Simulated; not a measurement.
# ThTe (wurtzite): equation of state

One table from this session's results is given with a row withheld; the runs are named, their logs left out.

Method: DFT LDA, scalar-relativistic, plane waves, PAW.

## The structure to begin with

The structure is hexagonal, space group P6_3mc (No. 186). The conventional cell has a = 3.838 Å, b = 3.838 Å, c = 10.458 Å, α = 90.00°, β = 90.00°, γ = 120.00°. Th (site symmetry 3m) has 4 Te at 3.05 to 3.11 Å as nearest neighbours. Te (site symmetry 3m) has 4 Th at 3.05 to 3.11 Å as nearest neighbours.

As a file:

```xyz
4
Lattice="3.8378 0.0000 0.0000 -1.9189 3.3236 0.0000 0.0000 0.0000 10.4577" Properties=species:S:1:pos:R:3 pbc="T T T"
Th    1.9189    1.1079   -0.4336
Th    0.0000    2.2158    4.7953
Te    1.9189    1.1079    6.9717
Te    0.0000    2.2158    1.7429
```

An earlier run at LDA left this cell at 33.348 Å³/atom and 0.01 GPa (10×10×4 mesh).

Volume factors to run: 0.980, 1.020, 0.960, 1.040.

Set-up of the first run:

File input.yaml:

```yaml
crystal:
  lattice:
    - [3.8120341058, 0.0, 0.0]
    - [-1.9060170529, 3.3013183757, 0.0]
    - [0.0, 0.0, 10.3875145622]
  atoms:
    - { symbol: Th, position: [0.6666666667, 0.3333333333, -0.0414580732] }
    - { symbol: Th, position: [0.3333333333, 0.6666666667, 0.4585419268] }
    - { symbol: Te, position: [0.6666666667, 0.3333333333, 0.6666580732] }
    - { symbol: Te, position: [0.3333333333, 0.6666666667, 0.1666580732] }
basis:
  ecutwfc: 420
  ecutrho_ratio: 4
kpoints:
  mp_grid: { grid: [10, 10, 4] }
hamiltonian:
  xc: lda
scf:
  occupations: { method: gaussian, width: 0.05 }
output:
  forces: true
  stress: true
  eigenvalues: true
relax:
  f_tol: 0.01
  max_steps: 40
  cell: { stress_tol: 0.1, fix: [volume] }
```

Started as:

```console
dft run input.yaml --threads 4 --pin off --max-ram 4096MiB --backend cpu --events-out ev --progress --plain --runs-dir out
```

Among the steps run: At 0.980 of the relaxed volume; Scaling the volume by 1.020; Volume × 0.960; Volume × 1.040.

One table of the session follows, with a row left open; its other results are not shown here.

It belongs to the step «The fit». 

```
volume (Å³/atom)  energy (meV/atom)  pressure (GPa)
          32.014               8.89            2.25
          32.681               2.10            1.08
          33.348               0.00            0.01
          34.015                  ?               ?
          34.682               7.98           -1.82
```

Q: Estimate the row for volume (Å³/atom) = 34.015 from the others.

Worked estimate for «energy (meV/atom)». A straight line through the neighbours (33.348, 0.00) and (34.682, 7.98) gives 0.00 + (7.98 − 0.00) × (34.015 − 33.348) / (34.682 − 33.348) = 3.99; a parabola fitted to 3 rows on both sides gives 1.96.

As computed: energy (meV/atom): 2.10; pressure (GPa): -0.98. In «energy (meV/atom)» the line misses by +1.89 and the parabola by -0.14.

Wall time of the runs with 4 atoms in the input, where recorded: LDA fixed-volume relaxation (4 runs), 38 to 56 s each; LDA single point, 59 s. They ran on 4 threads of Arm Neoverse N1. This isn't a like-for-like benchmark. The hosts were shared, so the times are rough. The program was a development build.
